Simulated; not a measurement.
# NaCr (P1): convergence with xc grid

Aim: find how far xc grid must go before the results for NaCr settle, at PBE. This setting moves, with any that are tied to it; all else stays.

Everything below comes from runs of the program. Logs are shortened: lines on timing, memory, paths and dates and some standing lists are left out, and cuts for length are marked.

### 1 The cell of the first run

The typed cell holds 2 atoms: a = 3.264 Å, b = 3.264 Å, c = 3.264 Å, α = 90.00°, β = 90.00°, γ = 90.00°.

The cell was built by a generator and needn't be a form met in nature.

The cell isn't the ideal one: atoms moved at random, drawn with an rms of 0.05 Å.

### 2 With xc grid 1

The input, input.yaml:

```yaml
crystal:
  lattice:
    - [3.26383263, 0.0, 0.0]
    - [0.0, 3.26383263, 0.0]
    - [0.0, 0.0, 3.26383263]
  atoms:
    - { symbol: Na, position: [0.497616, 0.500545, 0.509269] }
    - { symbol: Cr, position: [0.006404, -0.006344, 0.00742], spin: 3.0 }
hamiltonian:
  xc: pbe
  pseudopotentials: { kind: paw }
magnetization:
  spin_polarized: true
kpoints:
  mp_grid: { grid: [6, 6, 6] }
scf:
  occupations: { method: cold, width: 0.1 }
output:
  forces: true
  stress: true
  eigenvalues: true
basis:
  xc_grid: 1
```

Potentials or basis: built-in PAW.

Started as:

```
$ dft run input.yaml --threads 2 --pin off --max-ram 5632MiB --backend cpu --events-out ev --progress --plain --runs-dir out
```

Standard output:

```text
Warning: RAYON_NUM_THREADS=2 ignored (pool sized by the plan → 2); use --threads N
Engine: dft, aarch64-unknown-linux-gnu
Pseudopotentials: kind: paw
Pseudopotential: Na, paw, valence charge 9, recommended cutoff 420 eV (normal), Na.paw
Pseudopotential: Cr, paw, valence charge 14, recommended cutoff 420 eV (normal), Cr.paw
Functional definition: PBE
  parameter kappa = 0.804
  parameter beta = 0.06672455060314922
  exchange = pbe_x(kappa = kappa, mu = beta*pi^2/3)
  correlation = pbe_c(beta = beta)
Crystal: 2 atoms, lattice volume = 34.768 Å³
Basis set: ecut = 420 eV, 691 PW (Γ)
Bands: 17, of which v1, the nominal top of the filled ones, is band 12 counted from 1 (11 counted from 0)
Symmetry: 1 space group operations
Space group: P1 (ITA 1), of the structure as read, at distance tolerance 3.3e-5 Å
Magnetic group: BNS 1.1 (UNI 1), of the structure as read, at distance tolerance 3.3e-5 Å
k-points: 112 of 216 (time reversal used)
Non-local potential: Na, projectors of the file, l = 0: 3, l = 1: 2, l = 2: 1
Non-local potential: Cr, projectors of the file, l = 0: 3, l = 1: 2, l = 2: 3, l = 3: 1
PAW form: soft (Blöchl's): semilocal exchange-correlation on the pseudo side does not see the compensation charge
PAW one-centre angular grid: Na, 110 points (default); XC on 64 Gauss nodes
PAW one-centre angular grid: Cr, 590 points (default); XC on 64 Gauss nodes
Initial density: superposition of atomic densities (chi_scale 0.1, normalization cell)
Starting moments: Σ|m| = 3 μB on 1 of 2 sites
Initial wavefunctions: pseudopotential atomic-orbital guess
Functional: x = pbe(κ = 0.804, μ = 0.2195149727645171), c = pbe(β = 0.06672455060314922)
SCF iter   1: F=—  HF=-4861.583471 eV  |F-HF|=—  |Δ(HF+E_count)|=         —  Δρ=7.69e-2 (↑2.61e-2 ↓7.69e-2)  dr2=1.61e0  dr2_m=7.08e-1  M=4.176 μB ∫|m|=4.176 μB  β_m=0.30  ethr=3.10e-3  ⟨swp⟩=4.2  Hψ=15541  notcnv=0
Mixer restart at iter 1: flushing history
preconditioner: auto → none  [insulator: Δε(μ)=0.110 eV  Ē_g=5.512 eV  σ=0.100 eV  W_gap=0.54  n_scr=6 (ndim 8)  ℏωp=16.7 eV  f_vac=0.000  D(μ)=1.09/eV (n_scr^D=6)  ε∞_Penn≈10.1]
SCF iter   2: F=—  HF=-4861.511175 eV  |F-HF|=—  |Δ(HF+E_count)|=   7.23e-2  Δρ=6.42e-2 (↑6.42e-2 ↓5.22e-2)  dr2=6.06e-2  dr2_m=1.06e0  M=4.418 μB ∫|m|=4.418 μB  β_m=0.41  ethr=3.10e-3  ⟨swp⟩=2.2  Hψ=8320  notcnv=0  defer=181
SCF iter   3: F=—  HF=-4861.386286 eV  |F-HF|=—  |Δ(HF+E_count)|=   1.25e-1  Δρ=3.41e-2 (↑3.29e-2 ↓3.41e-2)  dr2=1.65e-2  dr2_m=3.53e-1  M=4.428 μB ∫|m|=4.429 μB  β_m=0.69  ethr=2.64e-4  ⟨swp⟩=2.1  Hψ=6931  notcnv=0  defer=184
SCF iter   4: F=—  HF=-4861.349263 eV  |F-HF|=—  |Δ(HF+E_count)|=   3.70e-2  Δρ=1.17e-3 (↑1.17e-3 ↓1.17e-3)  dr2=2.39e-4  dr2_m=2.88e-4  M=4.484 μB ∫|m|=4.484 μB  β_m=0.64  ethr=7.19e-5  ⟨swp⟩=2.0  Hψ=6318  notcnv=0  defer=184
SCF iter   5: F=—  HF=-4861.349033 eV  |F-HF|=—  |Δ(HF+E_count)|=   2.29e-4  Δρ=3.84e-4 (↑3.84e-4 ↓2.05e-4)  dr2=4.13e-5  dr2_m=2.12e-5  M=4.485 μB ∫|m|=4.485 μB  β_m=0.72  ethr=1.04e-6  ⟨swp⟩=2.0  Hψ=6059  notcnv=0  defer=184
SCF iter   6: F=—  HF=-4861.346884 eV  |F-HF|=—  |Δ(HF+E_count)|=         —  Δρ=3.76e-4 (↑3.76e-4 ↓2.53e-4)  dr2=9.84e-6  dr2_m=2.98e-5  M=4.495 μB ∫|m|=4.495 μB  β_m=0.72  ethr=1.79e-7  ⟨swp⟩=2.3  Hψ=5169  notcnv=0  defer=184
Mixer restart at iter 6: flushing history
iteration 6: the input's own smearing fills from here on; a Gaussian of 0.1 eV has filled iterations ahead of it
SCF iter   7: F=—  HF=-4861.346910 eV  |F-HF|=—  |Δ(HF+E_count)|=   2.64e-5  S|Δr|=    0.00e0  Δρ=1.93e-4 (↑1.93e-4 ↓1.85e-4)  dr2=3.78e-5  dr2_m=2.51e-6  M=4.497 μB ∫|m|=4.498 μB  β_m=0.64  ethr=4.28e-8  ⟨swp⟩=2.0  Hψ=6205  notcnv=0  defer=184
SCF iter   8: F=—  HF=-4861.346910 eV  |F-HF|=—  |Δ(HF+E_count)|=   2.47e-7  S|Δr|=    0.00e0  Δρ=2.54e-4 (↑2.54e-4 ↓4.49e-5)  dr2=2.16e-5  dr2_m=5.12e-6  M=4.496 μB ∫|m|=4.497 μB  β_m=0.54  ethr=4.28e-8  ⟨swp⟩=2.0  Hψ=6207  notcnv=0  defer=184
SCF iter   9: F=—  HF=-4861.346907 eV  |F-HF|=—  |Δ(HF+E_count)|=   2.80e-6  S|Δr|=    0.00e0  Δρ=5.49e-5 (↑5.49e-5 ↓1.94e-5)  dr2=8.35e-7  dr2_m=3.13e-7  M=4.498 μB ∫|m|=4.498 μB  β_m=0.63  ethr=4.28e-8  ⟨swp⟩=2.5  Hψ=4922  notcnv=0  defer=184
SCF iter  10: F=-4861.346907 eV  HF=-4861.346907 eV  |F-HF|=4.17e-8  |Δ(HF+E_count)|=   1.83e-7  S|Δr|=    0.00e0  Δρ=7.71e-6 (↑7.71e-6 ↓5.99e-6)  dr2=1.83e-9  dr2_m=1.37e-8  M=4.498 μB ∫|m|=4.498 μB  ethr=4.35e-10  ⟨swp⟩=4.2  Hψ=13736  notcnv=0
SCF 1 converged in 10 iterations: F = -4861.346907 eV  dr2 = 1.83e-9
this state was not tested for a lower state beside it, because cold or Methfessel-Paxton smearing, or corrected tetrahedra, fill the levels in a way that the test cannot read (fill_not_monotonic; see scf.lower_state_search)
SCF converged after 10 iterations
Magnetization: 4.4979 μB (13.7490 up, 9.2510 down)
Absolute magnetization: 4.4987 μB (∫|ρ↑−ρ↓|, with the PAW one-centre terms)
Spin contamination: 0.0415 ħ² per cell (⟨S²⟩ above its minimum at these occupations)
Per-site moments (μB) at R_I (Å): [(0.05499423466689159, 1.1523540015452407), (3.8636976568009196, 1.1523540015452407)]
Free energy (F): -4861.346907 eV
Harris-Foulkes:  -4861.346907 eV  (|F-HF|=4.17e-8)
Internal energy: -4861.346635 eV  (E = F + TS)
E sigma→0 (E₀):  -4861.346816 eV
Entropy (-TS):   -0.000272 eV (-0.136 meV/atom)
Fermi energy:    9.172971 eV
Step filling:    the computed levels leave a gap of 0.0002 eV = 0.0 smearing widths at the electron count; against every level under it full and every level over it empty, smearing changes F+E_penalty+E_count by -0.368 meV and its σ→0 estimate by -0.277 meV
--- Per-component energies (eV) ---
  E_band       = -440.602684
  E_kinetic    = 465.197548
  E_local      = -2823.846753  (includes V_loc(G=0)·N_el)
  E_nonlocal   = 203.935070
  E_hartree    = 1114.431115
  E_xc         = -176.827518
  E_vxc        = -225.773328  (∫ρ·V_xc dr)
  E_paw        = -1464.873230  (= ΣΔE_a)
  E_vpaw       = -288.976998  (= ΣTr[D̂ρ^β])
  E_aug_tail   = 0.000337  (compensation charges beyond the density's cutoff)
  E_ewald      = -2179.363203
  E_smearing   = -0.000272  (= −TS)
  E_closure    = -0.000000  (closes the sum)
  Σ components = -4861.346907   (vs F -4861.346907, Δ=0.00e0)
--- Forces (eV/Å), atoms counted from 1 ---
  atom   1  Na     0.11459585    -0.08984215    -0.02433979
  atom   2  Cr    -0.11446019     0.08975988     0.02421776
  max |Σ_I F_I| component: 1.36e-4 eV/Å
--- Stress (GPa, compression-positive) ---
       15.283251      -0.020953      -0.005612
       -0.020953      15.297718       0.004415
       -0.005612       0.004415      15.318932
  P = ⅓ Tr σ = 15.3000 GPa (153.000 kbar)
--- Band table (eV; the first three rows and the last of 224) ---
  k-point 0 ↑: bands = ["-63.3983", "-42.5697", "-34.7822", "-34.7821", "-34.7819", "-14.4862", "-14.4861", "-14.4858", "2.8879", "6.8436", "6.8442", "8.4184", "8.4192", "8.4192", "16.7190", "16.7243", "16.7264"]
  k-point 1 ↑: bands = ["-63.3977", "-42.5687", "-34.7912", "-34.7814", "-34.7811", "-14.5111", "-14.4846", "-14.4842", "3.3135", "6.9180", "6.9644", "8.2837", "8.2842", "8.4347", "13.9671", "17.1461", "17.1543"]
  k-point 2 ↑: bands = ["-63.3964", "-42.5666", "-34.8092", "-34.7798", "-34.7796", "-14.5607", "-14.4816", "-14.4812", "4.4628", "7.0716", "7.1552", "8.0345", "8.0346", "8.4659", "11.0056", "18.1568", "18.1694"]
  k-point 111 ↓: bands = ["-59.5407", "-42.5355", "-31.0125", "-31.0124", "-31.0122", "-14.5411", "-14.5410", "-14.5407", "9.6439", "9.6442", "9.6450", "12.5057", "12.5059", "13.2473", "13.2478", "13.2491", "18.0933"]
```

Wall time 6.9 s (2 threads of Arm Neoverse V2, shared host); peak memory 0.4 GiB.

Results:

| Quantity | Value |
| --- | --- |
| Free energy | -4861.3469 eV |
| Pressure | 15.3 GPa |
| Largest force | 0.148 eV/Å |
| Band gap on the k mesh | none (metal or under the smearing width) |
| Net moment | 4.50 μB per cell |
| Absolute moment | 4.50 μB per cell |
| Site moments | Na +0.05; Cr +3.86 μB |

### 3 With xc grid 2

Edit input.yaml of step 2 so:

```diff
@@ -22,2 +22,2 @@
 basis:
-  xc_grid: 1
+  xc_grid: 2
```

Potentials or basis: built-in PAW.

Started as:

```
$ dft run input.yaml --threads 2 --pin off --max-ram 5632MiB --backend cpu --events-out ev --progress --plain --runs-dir out
```

It took 7.2 s on 2 threads of Arm Neoverse V2, shared host; peak memory 0.4 GiB.

Results:

| Property | Result |
| --- | --- |
| Free energy | -4861.3469 eV |
| Pressure | 15.3 GPa |
| Largest force | 0.148 eV/Å |
| Band gap on the k mesh | none (metal or under the smearing width) |
| Net moment | 4.50 μB per cell |
| Absolute moment | 4.50 μB per cell |
| Site moments | Na +0.05; Cr +3.86 μB |

### 4 With xc grid 3

Edit input.yaml of step 3 so:

```diff
@@ -22,2 +22,2 @@
 basis:
-  xc_grid: 2
+  xc_grid: 3
```

Started as:

```
$ dft run input.yaml --threads 2 --pin off --max-ram 5632MiB --backend cpu --events-out ev --progress --plain --runs-dir out
```

Run time: 6.9 s. Hardware: 2 threads of Arm Neoverse V2, shared host; peak memory 0.42 GiB.

It converged, with:

| Item | Value |
| --- | --- |
| Free energy | -4861.3469 eV |
| Pressure | 15.3 GPa |
| Largest force | 0.148 eV/Å |
| Band gap on the k mesh | none (metal or under the smearing width) |
| Net moment | 4.50 μB per cell |
| Absolute moment | 4.50 μB per cell |
| Site moments | Na +0.05; Cr +3.86 μB |

### 5 With xc grid 4

Edit input.yaml of step 4 so:

```diff
@@ -22,2 +22,2 @@
 basis:
-  xc_grid: 3
+  xc_grid: 4
```

Started as:

```
$ dft run input.yaml --threads 2 --pin off --max-ram 5632MiB --backend cpu --events-out ev --progress --plain --runs-dir out
```

Wall time 7.2 s (2 threads of Arm Neoverse V2, shared host); peak memory 0.44 GiB.

It converged, with:

| Item | Value |
| --- | --- |
| Free energy | -4861.3469 eV |
| Pressure | 15.3 GPa |
| Largest force | 0.148 eV/Å |
| Band gap on the k mesh | none (metal or under the smearing width) |
| Net moment | 4.50 μB per cell |
| Absolute moment | 4.50 μB per cell |
| Site moments | Na +0.05; Cr +3.86 μB |

### 6 With xc grid 5

Edit input.yaml of step 5 so:

```diff
@@ -22,2 +22,2 @@
 basis:
-  xc_grid: 4
+  xc_grid: 5
```

Potentials or basis: built-in PAW.

Started as:

```
$ dft run input.yaml --threads 2 --pin off --max-ram 5632MiB --backend cpu --events-out ev --progress --plain --runs-dir out
```

Run time: 7.4 s. Hardware: 2 threads of Arm Neoverse V2, shared host; peak memory 0.48 GiB.

It converged, with:

```
Free energy            : -4861.3469 eV
Pressure               : 15.3 GPa
Largest force          : 0.148 eV/Å
Band gap on the k mesh : none (metal or under the smearing width)
Net moment             : 4.50 μB per cell
Absolute moment        : 4.50 μB per cell
Site moments           : Na +0.05; Cr +3.86 μB
```

### 7 Summary

| xc grid | energy less the tightest run, at zero smearing (meV/atom) | SCF cycles | CPU time (s) | peak memory (GiB) |
| --- | --- | --- | --- | --- |
| 1 | 0.01 | 10 | 13 | 0.4 |
| 2 | 0.00 | 10 | 13 | 0.4 |
| 3 | 0.00 | 10 | 13 | 0.42 |
| 4 | 0.00 | 10 | 13 | 0.44 |
| 5 | 0.00 | 10 | 14 | 0.48 |

Against the tightest run, the energy stays within 1 meV/atom from 1 on. The tightest run that finished is the yardstick and may itself not be fully converged.
